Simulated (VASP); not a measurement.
CrTe2:

```xyz
3
Lattice="0.0000 3.2596 3.2596 3.2596 0.0000 3.2596 3.2596 3.2596 0.0000" Properties=species:S:1:pos:R:3 pbc="T T T"
Cr    0.0000    0.0000    0.0000
Te    1.6298    1.6298    1.6298
Te    4.8894    4.8894    4.8894
```

The cell comes from a database or a generator and needn't be the stable form of this composition.

Base run:

```yaml
Program: VASP 6.6.1
Functional: PBE
Potentials_or_basis: VASP PAW PBE potentials, release 64 (Cr_pv, Te)
Cutoff: 520 eV
k_mesh: 5 × 5 × 5
Occupations: gaussian, width 0.05 eV
Spin: collinear spin, ferromagnetic start
Starting_moments: "[3.0, 0.0, 0.0] μB"
Hubbard_terms: Cr d U = 3 eV
```

Its results: band gap on the k mesh none (metal or under the smearing width); pressure 13.1 GPa; net moment 2.93 μB per cell; site moments Cr +3.47; Te -0.28 μB.

Q: The run is repeated on the same cell with these changes: hubbard terms from Cr d U = 3 eV to Cr d U = 2 eV; further incar settings from ALGO = Normal; EDIFF = 1e-07 to ALGO = Fast; EDIFF = 1e-07; NBANDS = 23. What comes out?

A: Band gap on the k mesh none (metal or under the smearing width); pressure 11.1 GPa; net moment 2.69 μB per cell; site moments Cr +3.20; Te -0.27 μB.

Caveats: a cell with one magnetic atom can't hold antiferromagnetic order, which such compounds often take; the U is typed as a test and isn't derived for this compound.

Cost: of two timed runs behind this (PBE+U single point; inputs of 3 atoms), the shorter took 29 s of wall time and the longer 37 s, on one MPI rank of AMD EPYC 9R45 (Zen 5). Launch command: `mpirun -np 1 vasp_std > vasp.out`. The hosts were shared with other jobs, which can slow a run.
